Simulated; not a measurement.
Input

```yaml
crystal:
  lattice:
    - [4.4568105974, 0.0, 0.0]
    - [0.0, 4.4568105974, 0.0]
    - [0.0, 0.0, 4.4568105974]
  atoms:
    - { symbol: Eu, position: [0.0, 0.0, 0.0], spin: 6.972, spin_axis: [0, 0, 1] }
    - { symbol: Eu, position: [0.5, 0.5, 0.5], spin: -6.972, spin_axis: [0, 0, 1] }
hamiltonian:
  xc: r2scan
  pseudopotentials:
    kind: paw_fr
    paw:
      Eu: "pseudopotentials/Eu.paw"
basis:
  ecutwfc: 500
  fft_grid_basis: typed
kpoints:
  mp_grid: { grid: [7, 7, 7], shift: [0, 0, 0] }
magnetization:
  noncollinear: true
  spin_orbit: true
scf:
  occupations: { method: fermi_dirac, width: 0.05 }
```

Output

```
band count auto-derived: 60, from the close of a first SCF at 42 (N_el = 34.0; filled up to band 34; 42 by the electrons, moments and atoms)
Engine: dft, x86_64-unknown-linux-gnu
Pseudopotentials: kind: paw_fr
Pseudopotential: Eu, paw_fr, valence charge 17, recommended cutoff 500 eV (meta_gga) 
Functional definition: r2SCAN
  parameter k0 = 0.174
  parameter k1 = 0.065
  parameter a1 = 4.9479
  exchange = r2scan_x(k0 = k0, k1 = k1, a1 = a1)
  correlation = r2scan_c
Crystal: 2 atoms, lattice volume = 88.526 Å³
Basis set: ecut = 500 eV, 2301 PW (Γ), exchange–correlation on 144×144×144 points (64 copies of the dense FFT grid, shifted against one another)
Bands: 42, of which v1, the nominal top of the filled ones, is band 34 counted from 1 (33 counted from 0)
Symmetry: 16 space group operations + 16 with time reversal
Magnetic group: BNS 128.410 (UNI 1070), of the structure as read, at distance tolerance 4.5e-5 Å
k-points: 40 of 343
Projection manifold: j_resolved (fully-relativistic pseudo-atomic orbitals)
Non-local potential: Eu, projectors of the file, l = 0: 3, l = 1: 4, l = 2: 4, l = 3: 6
PAW form: soft (Blöchl's): semilocal exchange-correlation on the pseudo side does not see the compensation charge
PAW frozen core: Eu, regenerated for the run's functional (the file was generated under x = pbe(κ = 0.804, μ = 0.2195149727645171), c = pbe(β = 0.06672455060314922))
PAW one-centre angular grid: Eu, 2702 points (default); XC on 224 Gauss nodes
Initial density: superposition of atomic densities (chi_scale 0.1, normalization cell)
Starting moments: Σ|m| = 13.944 μB on 2 of 2 sites
Initial wavefunctions: pseudopotential atomic-orbital guess
Functional: x = r2scan, c = r2scan; τ floored in thin density (d = 2e-4 eV/Å³)
SCF iter   1: F=—  HF=-17516.428605 eV  |F-HF|=—  |Δ(HF+E_count)|=         —  Δρ=5.35e-1  dr2=5.06e0  dr2_τ=5.97e-1  dr2_m=5.82e1  ethr=3.10e-3  |M|=9.01e-15 ∫|m|=1.45e1 μB  |m|>n=0.0e0 m-floor=0.0e0 τ_xc=0.0e0  β_m=1.00  ⟨swp⟩=7.2  Hψ=9152  notcnv=0
spin=Noncollinear: Kerker preconditioning applied to the charge; magnetization (m_x, m_y, m_z) channels mix plain (no charge-response kernel on spin).
SCF iter   2: F=—  HF=-17501.597781 eV  |F-HF|=—  |Δ(HF+E_count)|=    1.48e1  Δρ=8.45e-2  dr2=1.05e0  dr2_τ=9.15e-1  dr2_m=1.45e0  ethr=3.10e-3  |M|=8.95e-15 ∫|m|=1.43e1 μB  |m|>n=3.5e-3 m-floor=0.0e0 τ_xc=1.3e-1  β_m=1.00  ⟨swp⟩=9.3  Hψ=7775  notcnv=0  defer=37  κ⁻¹=1.0e0(r=1)
SCF iter   3: F=—  HF=-17507.601257 eV  |F-HF|=—  |Δ(HF+E_count)|=    6.00e0  Δρ=9.72e-3  dr2=3.69e-2  dr2_τ=2.05e-1  dr2_m=1.44e-2  ethr=3.10e-3  |M|=9.81e-15 ∫|m|=1.40e1 μB  |m|>n=2.4e-3 m-floor=0.0e0 τ_xc=6.0e-2  β_m=1.00  ⟨swp⟩=5.7  Hψ=4278  notcnv=0  defer=28  κ⁻¹=1.0e-2(r=2)
...
SCF 2 converged in 3 iterations: F = -17523.905113 eV  dr2 = 1.45e-9
SCF converged after 24 iterations (21 of them on 42 bands)
Stability not checked: this state was not tested for a lower state beside it, because the mixer in use, unlike msr1, does not test its closes by its own steps (another_mixer; see scf.mixing.algorithm and scf.lower_state_search)
Magnetization: |M| = 0.0000 μB,  M = (+0.0000, +0.0000, +0.0000) μB
Absolute magnetization: 13.9944 μB (∫|m|, with the PAW one-centre terms)
  site 0: m = (+0.0000, +0.0000, +6.9232) μB, |m| = 6.9232 μB  (R = 1.59 Å)
  site 1: m = (-0.0000, -0.0000, -6.9232) μB, |m| = 6.9232 μB  (R = 1.59 Å)
Free energy (F): -17523.905113 eV
Harris-Foulkes:  -17523.905113 eV  (|F-HF|=4.44e-10)
Internal energy: -17523.873737 eV  (E = F + TS)
E sigma→0 (E₀):  -17523.889425 eV
Entropy (-TS):   -0.031375 eV (-15.688 meV/atom)
Fermi energy:    8.529983 eV
--- Per-component energies (eV) ---
  E_band       = -124.925142
  E_kinetic    = 696.491079
  E_local      = -4407.765856  (includes V_loc(G=0)·N_el)
  E_nonlocal   = 954.143888
  E_hartree    = 1749.964587
  E_xc         = -336.732786
  E_vxc        = -444.107969  (∫ρ·V_xc dr)
  E_paw        = -12782.441513  (= ΣΔE_a)
  E_vpaw       = -449.795782  (= ΣTr[D̂ρ^β])
  E_aug_tail   = 0.000000  (compensation charges beyond the density's cutoff)
  E_vtau       = 26.177160  (kinetic-family band-sum trace: ∫τ·v_τ [+ j·A + Jᵃ·Aᵃ] dr)
  E_ewald      = -3398.093935
  E_core_change = 0.560797  (= ΣΔE_core)
  E_smearing   = -0.031375  (= −TS)
  E_closure    = 0.000000  (closes the sum)
  Σ components = -17523.905113   (vs F -17523.905113, Δ=0.00e0)
--- Band table (eV; the first three rows and the last of 40) ---
  k-point 0: bands = ["-34.3825", "-34.3825", "-30.7100", "-30.7100", "-14.7082", "-14.7082", "-13.8674", "-13.8674", "-11.4400", "-11.4400", "-10.1129", "-10.1129", "-9.3529", "-9.3529", "-8.8863", "-8.8863", "4.5295", "4.5295", "7.8035", "7.8035", "7.8749", "7.8749", "7.8811", "7.8811", "7.9000", "7.9000", "8.0183", "8.0183", "8.1074", "8.1074", "8.2011", "8.2011", "8.2664", "8.2664", "8.3489", "8.3489", "11.1147", "11.1147", "11.1188", "11.1188", "11.2660", "11.2660", "12.9558", "12.9558", "12.9658", "12.9658", "13.1752", "13.1752", "13.6069", "13.6069", "13.7388", "13.7388", "14.1072", "14.1072", "14.1504", "14.1504", "14.2080", "14.2080", "14.4902", "14.4902"]
  k-point 1: bands = ["-34.3821", "-34.3821", "-30.7094", "-30.7094", "-14.7071", "-14.7071", "-13.8757", "-13.8757", "-11.4371", "-11.4371", "-10.1135", "-10.1135", "-9.3775", "-9.3775", "-8.8873", "-8.8873", "4.7675", "4.7675", "7.8003", "7.8003", "7.8580", "7.8580", "7.9652", "7.9652", "8.0251", "8.0251", "8.0259", "8.0259", "8.1116", "8.1116", "8.2077", "8.2077", "8.2869", "8.2869", "8.3447", "8.3447", "11.0069", "11.0069", "11.0904", "11.0904", "11.2890", "11.2890", "12.4111", "12.4111", "12.6538", "12.6538", "13.0533", "13.0533", "13.0980", "13.0980", "13.2706", "13.2706", "14.1436", "14.1436", "14.1829", "14.1829", "14.2547", "14.2547", "14.4209", "14.4209"]
  k-point 2: bands = ["-34.3813", "-34.3813", "-30.7084", "-30.7084", "-14.7046", "-14.7046", "-13.8946", "-13.8946", "-11.4305", "-11.4305", "-10.1141", "-10.1141", "-9.4332", "-9.4332", "-8.8896", "-8.8896", "5.4356", "5.4356", "7.7930", "7.7930", "7.8506", "7.8506", "7.9900", "7.9900", "8.0410", "8.0410", "8.0840", "8.0840", "8.1755", "8.1755", "8.2237", "8.2237", "8.3346", "8.3346", "8.5225", "8.5225", "10.8011", "10.8011", "10.9135", "10.9135", "11.3606", "11.3606", "11.5764", "11.5764", "11.9595", "11.9595", "12.2289", "12.2289", "12.5283", "12.5283", "13.5842", "13.5842", "13.8743", "13.8743", "14.2178", "14.2178", "14.3444", "14.3444", "14.4015", "14.4015"]
  k-point 39: bands = ["-34.3770", "-34.3770", "-30.7020", "-30.7020", "-14.7370", "-14.7370", "-13.9174", "-13.9174", "-11.4964", "-11.4964", "-10.1607", "-10.1607", "-9.4709", "-9.4709", "-8.9888", "-8.9888", "7.7949", "7.7949", "7.8876", "7.8876", "8.0201", "8.0201", "8.0711", "8.0711", "8.2104", "8.2104", "8.2657", "8.2657", "8.3333", "8.3333", "8.7324", "8.7324", "8.8692", "8.8692", "9.0602", "9.0602", "9.1017", "9.1017", "9.1976", "9.1976", "9.2552", "9.2552", "12.9436", "12.9436", "12.9826", "12.9826", "13.0411", "13.0411", "13.9843", "13.9843", "14.1281", "14.1281", "14.2397", "14.2397", "14.3765", "14.3765", "14.4090", "14.4090", "14.4466", "14.4466"]
```

The f occupation was not exhaustively searched.

Time and hardware: the run behind this (2 atoms in its input) took 84 s of wall time on 4 threads (processor not recorded). The program was a development build.
